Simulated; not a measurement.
**Formation energy of zincblende-structured YbS**

The computed numbers are results of r²SCAN, scalar-relativistic (no spin polarisation) in a plane-wave PAW code at 500 eV, 10×10×10 k-mesh, Gaussian smearing of 0.05 eV; PAW files: the program's generated set soft_2.

The start was a prototype's sites filled with these elements. The Crystallography Open Database lists the compound in space group Fm-3m (rock salt), so this is a trial structure.

The structure is cubic, space group F-43m (No. 216). Conventional cell: a = 6.199 Å, b = 6.199 Å, c = 6.199 Å, α = 90.00°, β = 90.00°, γ = 90.00°. Yb (site symmetry -43m) has 4 S at 2.68 Å as nearest neighbours. S (site symmetry -43m) is surrounded by 4 Yb at 2.68 Å. (Neighbours are counted to 15 % beyond the shortest distance.)

The elements were computed in their standard states with the same datasets, cutoff and functional. Absolute energies hang on the potentials; compare differences alone.

Energy of the relaxed cell (2 atoms, smearing extrapolated to zero): -14715.800 eV. Elements, in eV/atom: Yb -13805.836, S -905.816.

What is the formation energy?

[-14715.800 − (1 × -13805.836 + 1 × -905.816)] / 2 = -2.07 eV/atom, or -200 kJ per mole of atoms.

The value is for 0 K, without zero-point energy. Uncorrected semilocal values for oxides, chalcogenides and halides often miss by tenths of an eV an atom. A negative value shows stability against the elements alone, not against other compounds or structures.

Bader charges against formal ones: Yb +1.50 (+2), S −1.50 (−2). The cations give up 75 % of the formal charge; Bader charges stay under formal ones because the anions' density reaches into the cations' basins.

Formal charges Yb²⁺, S²⁻ balance and leave closed shells on every ion, so a band insulator is expected, and the gap is 0.41 eV.

These numbers lack spin–orbit coupling.

Cost: the r2SCAN single point behind this (2 atoms in its input) took 39 s on 2 threads of Arm Neoverse V1, with a peak memory of 0.53 GiB. Launch command: `dft run input.yaml --threads 2 --pin off --max-ram 2662MiB --backend cpu --events-out ev --progress --plain --runs-dir out`. The host was shared, so the time is rough. The program was a development build.
